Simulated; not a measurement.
Theory: DFT PBE, scalar-relativistic, plane waves, PAW. Cutoff 420 eV, Γ-centred meshes of about 0.25 Å⁻¹ or finer for metals and 0.3 Å⁻¹ for insulators (2π included), Gaussian smearing. No spin polarisation.

These are static total energies at zero pressure.

Two forms of Hg3GeO were relaxed alike.

A. Space group P6/mmm (No. 191), hexagonal, a = 6.235 Å, c = 3.760 Å. Ge has 2 O at 1.88 Å and 6 Hg at 3.12 Å; Hg is surrounded by 4 Hg at 3.12 Å, 2 Ge at 3.12 Å, 4 O at 3.64 Å and 2 Hg at 3.76 Å; around O lie 2 Ge at 1.88 Å and 12 Hg at 3.64 Å.

B. Space group Immm (No. 71), orthorhombic, a = 3.810 Å, b = 5.645 Å, c = 11.160 Å. Around Ge lie 2 O at 1.91 Å and 4 Hg at 2.82–2.98 Å; Hg on a site of symmetry mmm is surrounded by 2 Ge at 2.82 Å and 4 Hg at 3.23 Å; Hg on a site of symmetry mm2 is surrounded by 1 Ge at 2.98 Å and 2 Hg at 3.23 Å; around O lie 2 Ge at 1.91 Å.

Task: Which is lower in energy, and by how much?

Result: B is lower, by 18 meV/atom. A has space group P6/mmm (No. 191), 25.3 Å³/atom and no gap on its mesh; B has space group Immm (No. 71), 24.0 Å³/atom and no gap. The denser one is the lower, and pressure would at first widen the difference. Both come from trial cells of a structure search, whose lowest cell (P4/mmm, 21.7 Å³/atom) lies 57 meV/atom below the lower of the two.

The k mesh leaves some 4 meV/atom of noise in the energy of each metallic cell. These runs have no spin–orbit coupling, which can matter for Hg. Cells relaxed within their symmetry can be saddle points. Some structure types and database cells were kept out of the candidates from the start, so a known form may be missing.

Time and hardware: 3 of the runs behind this (PBE cell relaxation; inputs of 5 to 10 atoms) took 61 s to 7.2 min of wall time each, on one thread of Intel Xeon at 2.7 GHz. Launch command: `dft run input.yaml --threads 1 --pin off --max-ram 2560MiB --backend cpu --events-out ev --progress --plain --runs-dir out`. The hosts were shared with other jobs. The program was a development build.
